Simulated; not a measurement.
# Band table of SiC (zincblende type)

```
Si C
1.0
     0.00000    2.17816    2.17816
     2.17816    0.00000    2.17816
     2.17816    2.17816    0.00000
Si C
1 1
Direct
  0.00000 0.00000 0.00000
  0.25000 0.25000 0.25000
```

The cell comes from a relaxation on PAW files under the same functional, begun from a prototype that needn't be the stable phase.

All numbers are r²SCAN results (scalar-relativistic) from the program, with a Γ-centred 15×15×15 k mesh, Fermi–Dirac smearing of 0.1 eV, no spin polarisation. Methods: LAPW: all electrons, basis error target 1 meV/atom.

Path points, in fractions of the reciprocal vectors: Γ (0.000, 0.000, 0.000), X (-0.500, -0.500, 0.000), U (-0.375, -0.375, 0.250), K (-0.375, 0.000, 0.375), L (0.000, 0.000, 0.500), W (-0.500, -0.250, 0.250). The distance column jumps between branches of the path. Levels in eV from the valence-band top; bands 6 to 11, counted from the lowest band of the run. The gap is 1.72 eV, the pressure 0.06 GPa.

```
# k(1/Å) point b6 b7 b8 b9 b10 b11
0.000 Γ -16.19 0.00 0.00 0.00 6.84 7.86
0.206 - -16.05 -0.42 -0.27 -0.27 7.15 7.57
0.412 - -15.64 -1.46 -0.91 -0.91 6.47 7.97
0.618 - -14.97 -2.79 -1.66 -1.66 5.22 7.48
0.824 - -14.05 -4.26 -2.35 -2.35 3.87 6.35
1.030 - -12.94 -5.82 -2.88 -2.88 2.72 5.49
1.236 - -11.77 -7.28 -3.22 -3.22 1.97 4.99
1.442 X -11.10 -8.06 -3.33 -3.33 1.72 4.82
1.515 - -11.09 -8.04 -3.44 -3.32 1.81 4.90
1.588 - -11.08 -8.00 -3.74 -3.28 2.03 5.15
1.661 - -11.06 -7.93 -4.15 -3.22 2.33 5.57
1.734 - -11.04 -7.84 -4.61 -3.13 2.64 6.14
1.807 - -11.03 -7.74 -5.05 -3.01 2.94 6.83
1.879 - -11.05 -7.62 -5.44 -2.87 3.24 7.61
1.952 U -11.10 -7.51 -5.72 -2.71 3.54 8.41
2.835 K -11.10 -7.51 -5.72 -2.71 3.54 8.41
3.054 - -11.65 -7.20 -5.72 -2.13 4.53 10.11
3.273 - -12.69 -6.53 -4.86 -1.46 5.67 9.77
3.491 - -13.83 -5.39 -3.67 -0.83 6.87 8.90
3.710 - -14.83 -3.91 -2.37 -0.36 7.71 8.16
3.928 - -15.57 -2.26 -1.17 -0.11 7.58 7.87
4.147 - -16.04 -0.72 -0.31 -0.02 7.16 7.83
4.365 Γ -16.19 0.00 0.00 0.00 6.84 7.86
4.544 - -16.09 -0.57 -0.07 -0.07 7.05 7.98
4.722 - -15.78 -1.93 -0.27 -0.27 7.01 8.32
4.901 - -15.27 -3.60 -0.51 -0.51 6.72 8.51
5.079 - -14.59 -5.33 -0.75 -0.75 6.42 8.39
5.257 - -13.78 -6.94 -0.94 -0.94 6.19 8.10
5.436 - -12.97 -8.25 -1.06 -1.06 6.05 7.85
5.614 L -12.56 -8.82 -1.11 -1.11 6.00 7.75
5.760 - -12.50 -8.76 -1.45 -1.20 6.20 7.48
5.906 - -12.34 -8.57 -2.30 -1.51 6.25 7.31
6.051 - -12.07 -8.27 -3.34 -2.02 5.92 7.64
6.197 - -11.72 -7.89 -4.33 -2.71 5.69 8.12
6.343 - -11.34 -7.49 -5.10 -3.49 5.64 8.72
6.489 - -11.01 -7.26 -5.38 -4.28 5.69 9.43
6.634 W -10.88 -7.24 -5.18 -4.81 5.73 10.14
6.737 - -10.89 -7.31 -5.07 -4.75 5.42 9.16
6.840 - -10.92 -7.46 -4.80 -4.59 4.72 8.05
6.943 - -10.97 -7.65 -4.43 -4.33 3.88 7.03
7.046 - -11.02 -7.81 -4.03 -4.01 3.07 6.14
7.149 - -11.06 -7.95 -3.69 -3.68 2.38 5.44
7.252 - -11.09 -8.03 -3.43 -3.43 1.90 4.98
7.355 X -11.10 -8.06 -3.33 -3.33 1.72 4.82
```

Timing: the run behind this (2 atoms in its input) took 26 s of wall time on one thread of Arm Neoverse V1, with a peak memory of 0.35 GiB. The command was `dft run input.yaml --threads 1 --pin off --max-ram 2048MiB --backend cpu --events-out ev --progress --plain --runs-dir out`. The host was shared, and the program was a development build.
